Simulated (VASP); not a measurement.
# Settings for Ga: self-consistent run

Ga, C2/c (no. 15), 2 atoms in the cell. SCAN; PAW potentials Ga_d (PBE set). VASP 6.6.1.

Wanted: energy within 0.2 meV/atom; Fermi level within 0.005 eV.

What the run is for: comparing ways to start.

POSCAR:
```
Ga
1.0
    1.3830000000     -4.0265000000      0.0000000000
    1.3830000000      4.0265000000      0.0000000000
   -0.1174474948      0.0000000000      3.3299294416
Ga
2
Direct
    0.1310000000      0.8690000000      0.7500000000
    0.8690000000      0.1310000000      0.2500000000
```

## How the run starts

| How the run starts | Energy less reference (meV/atom) | Fermi level (eV) |
|---|---|---|
| from scratch: 24 SCF iterations | 0.00 | 5.3780 |
| PBE orbitals (WAVECAR): 10 + 11 SCF iterations (time of both runs) | 0.00 | 5.3780 |
| PBE density (CHGCAR): 10 + 33 SCF iterations (time of both runs) | 0.00 | 5.3779 |
| loose PBE orbitals: 8 + 11 SCF iterations (time of both runs) | 0.00 | 5.3780 |

Chosen: loose PBE orbitals: 8 + 11 SCF iterations (time of both runs); it ran faster than the first row here, though the host's load varied.

## All choices together

| Input | Energy less reference (meV/atom) | Fermi level (eV) |
|---|---|---|
| chosen settings | 0.00 | 5.3780 |
| reference settings throughout | 0.00 | 5.3780 |

The tolerance is met.

## The input

INCAR.step1:
```
SYSTEM = Ga
ISMEAR = 1 ; SIGMA = 0.1
LWAVE = .True. ; LCHARG = .True.
ISIF = 2 ; PREC = Accurate
LASPH = .True. ; LREAL = .False.
ALGO = Normal ; EDIFF = 0.001
NELM = 120 ; GGA_COMPAT = .False.
ENCUT = 440 ; KPAR = 4
GGA = PE
```

INCAR.step2:
```
SYSTEM = Ga
METAGGA = SCAN ; ISMEAR = 1
SIGMA = 0.1 ; LWAVE = .False.
LCHARG = .False. ; ISIF = 2
PREC = Accurate ; LASPH = .True.
LREAL = .False. ; ALGO = Normal
EDIFF = 1E-6 ; NELM = 120
GGA_COMPAT = .False. ; ENCUT = 440
LMIXTAU = .True. ; KPAR = 4
ISTART = 1
```

KPOINTS:
```
k-points
0
Gamma
  13 13 10
```

Commands (each step's output is kept before the next begins):
```
cat potpaw_PBE.64/Ga_d/POTCAR > POTCAR
cp INCAR.step1 INCAR
mpirun -np 4 vasp_std > vasp.out
cp INCAR.step2 INCAR
mpirun -np 4 vasp_std > vasp.out
```

The chosen input took VASP 6.6.1 263 s on 4 cores (AMD EPYC 7R43 (Zen 3)), a shared host.
